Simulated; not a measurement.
Put TiBr2F in P6/mmm (No. 191): Ti on 1a; Br on 2e; F on 1b.

All numbers below come from DFT PBE, scalar-relativistic, plane waves, PAW. Cutoff 420 eV, Γ-centred mesh, Gaussian smearing, no spin polarisation.

The zero of energy is the elements' standard structures at the same level (F₂ as a molecule); no fitted shifts are applied. The references include crystalline Br.

Q: Which cell and coordinates does it relax to?

A:

Space group P6/mmm (No. 191). a = 3.689 Å, b = 3.689 Å, c = 9.266 Å, α = 90.00°, β = 90.00°, γ = 120.00°
| atom | site | symmetry | x | y | z |
| --- | --- | --- | --- | --- | --- |
| Ti | 1a | 6/mmm | 0.0000 | 0.0000 | 0.0000 |
| Br | 2e | 6mm | 0.0000 | 0.0000 | 0.7502 |
| F | 1b | 6/mmm | 0.0000 | 0.0000 | 0.5000 |

Ti is surrounded by 2 Br at 2.31 Å; Br is surrounded by 1 Ti at 2.31 Å and 1 F at 2.32 Å; around F lie 2 Br at 2.32 Å. Another local minimum with the same sites may exist.

Q: And its energy and gap?

A: The energy over the elements is −0.25 eV/atom and the gap on the 12×12×6 mesh of the 4-atom cell is 0 eV (a metal).

The last run used Gaussian smearing of 0.10 eV. In such compounds of Ti a zero gap at this level may well be an artefact, since no Hubbard U is applied. An odd number of electrons in the primitive cell allows no gap without spin; a larger cell or a magnetic state could open one. The reference form of Br is held partly by dispersion forces, which this level lacks. A structure relaxed within its symmetry needn't be a true minimum. Another cell of TiBr2F relaxed alike but with spin, in P6/mmm, lies 1.27 eV/atom lower, so this cell isn't the stable form at this level.

Wall times with 4 atoms in the input, where recorded: PBE single point, 42 s; PBE cell relaxation (3 runs), 2.9 to 7 min each. They ran on one thread of Intel Xeon at 2.5 GHz (Skylake/Cascade Lake). Launch command: `dft run input.yaml --threads 1 --pin off --max-ram 2560MiB --backend cpu --events-out ev --progress --plain --runs-dir out`. The times give a sense of scale, and aren't a controlled comparison. The hosts were shared with other jobs. The program was a development build.
